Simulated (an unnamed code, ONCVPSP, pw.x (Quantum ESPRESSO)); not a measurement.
**From atom to crystal: ONCV potential for W**

| Item | Value |
| --- | --- |
| Element | tungsten (W) |
| Generator | ONCVPSP 4.0.1.1 (patched build) |
| Type | optimised norm-conserving Vanderbilt (ONCV) |
| Functional | PBE |
| Relativity | scalar-relativistic |
| Frozen core | [Kr] 4d10 4f14 |
| Valence charge | 14 |
| Reference configuration | 5s2 5p6 5d4 6s2 |
| Partial waves | 5s+6s: rc 1.85 bohr, ncon 4, nbas 7, qcut 6 1/bohr, 2 projectors; 5p: rc 1.60 bohr, ncon 4, nbas 8, qcut 8 1/bohr, 1 projector; 5d: rc 2.80 bohr, ncon 5, nbas 9, qcut 5.5 1/bohr, 2 projectors, debl 1.4 Ha |
| Local potential | polynomial inside 1.50 bohr (lpopt 5, dvloc0 3 Ha) |
| Core correction | Teter function, parameters optimised by the program |

Crystal test: bcc W in pw.x 7.5, no spin, 14³ k-points, Fermi–Dirac smearing 0.01 Ry, cutoffs 65/260 Ry. The reference is all-electron LAPW (unnamed code) with the same functional, mesh and smearing; V0 and B0 come from Birch–Murnaghan fits to the pressures at five volumes. Errors are pseudo minus all-electron; Δ is the rms difference of the E(V) curves that follow from these fits, minima aligned, over ±6 % about the mean V0. Mesh and smearing are coarse, so the numbers serve the comparison and aren't converged zero-temperature values; the lattice is a test structure that the element need not adopt.

All-electron: a0 = 3.184 Å (V0 = 16.15 Å³/atom), B0 = 300.6 GPa.

How far does the potential miss the all-electron equation of state?

mean pressure error (GPa): -10.90; a0 (Å): 3.146; a0 error (%): -1.19; B0 error (%): +8.2; Δ (meV/atom): 38.8. The largest radius (2.80 bohr) exceeds half the bond length (2.60 bohr), so the spheres overlap, which is one possible source of error among others. This is a poor potential for the solid.

```csv
V (Å³/atom),P all-electron (GPa),P pseudo (GPa)
15.323,17.51,5.48
15.727,8.35,-3.08
16.130,0.30,-10.57
16.533,-6.79,-17.12
16.936,-13.02,-22.85
```

At the middle volume, how do free energy and pressure move when the wave cutoff is lowered (ecutrho kept at four times it)?

```json
{"cutoff (Ry)": "29", "shift of F (meV/atom)": "+1532.4", "shift of P (GPa)": "-18.13"}
{"cutoff (Ry)": "39", "shift of F (meV/atom)": "+537.3", "shift of P (GPa)": "-19.60"}
{"cutoff (Ry)": "52", "shift of F (meV/atom)": "+42.3", "shift of P (GPa)": "-3.54"}
```

The run at the middle volume (104 k-points, 8 iterations) took about 12 s on one core of a shared host (Intel(R) Xeon(R) 6975P-C, 192 threads, 378 GiB, load 28).
